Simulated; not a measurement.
# Two states of NiOs

```xyz
2
Lattice="3.3946 -0.0814 -0.0787 -0.0814 3.2843 0.0040 -0.0787 0.0040 3.5325" Properties=species:S:1:pos:R:3 pbc="T T T"
Os    1.6900    1.4131    1.7629
Ni    0.0206    3.0871    0.0448
```

Method: r2SCAN; PAW, plane waves to 500 eV, 5×6×5 (shifted by 0.5, 0, 0.5 steps) mesh, fermi-dirac occupations (width 0.1 eV), atoms fixed.

State A: Os1 along (-0.02, 0.00, 1.00), Ni2 along (-0.02, 0.00, 1.00) (spinors with spin-orbit coupling). State B: Os1 along (0.89, 0.42, -0.19), Ni2 along (0.89, 0.42, -0.19) (spinors with spin-orbit coupling).

Problem. Which state is lower, and how do they differ?

Solution. State A is lower by 2.0 meV an atom at zero smearing. So small a gap isn't resolved on this mesh where a state is a metal.

```
state  free energy (meV/atom)  largest moment in a small sphere (μB)  net moment (μB/cell)  gap on mesh (eV)  pressure (GPa)  largest force (eV/Å)
    A                     0.0                                   1.60                  3.20             metal           -37.5                  0.02
    B                     1.9                                   1.58                  3.18             metal           -37.6                  0.02
```

Origin: a cell with some sites substituted, so it need not be a known compound. Caveats: the k mesh is coarse if the cell is a metal; atoms or cell far from equilibrium.

Timing: of two timed runs behind this (inputs of 2 atoms), the shorter needed 2.6 min of wall time and the longer 2.7 min, on 2 threads of Arm Neoverse V1. Launch command: `dft run input.yaml --threads 2 --pin off --max-ram 5120MiB --backend cpu --events-out ev --progress --plain --runs-dir out`. The hosts were shared, so the times are rough. The program was a development build.
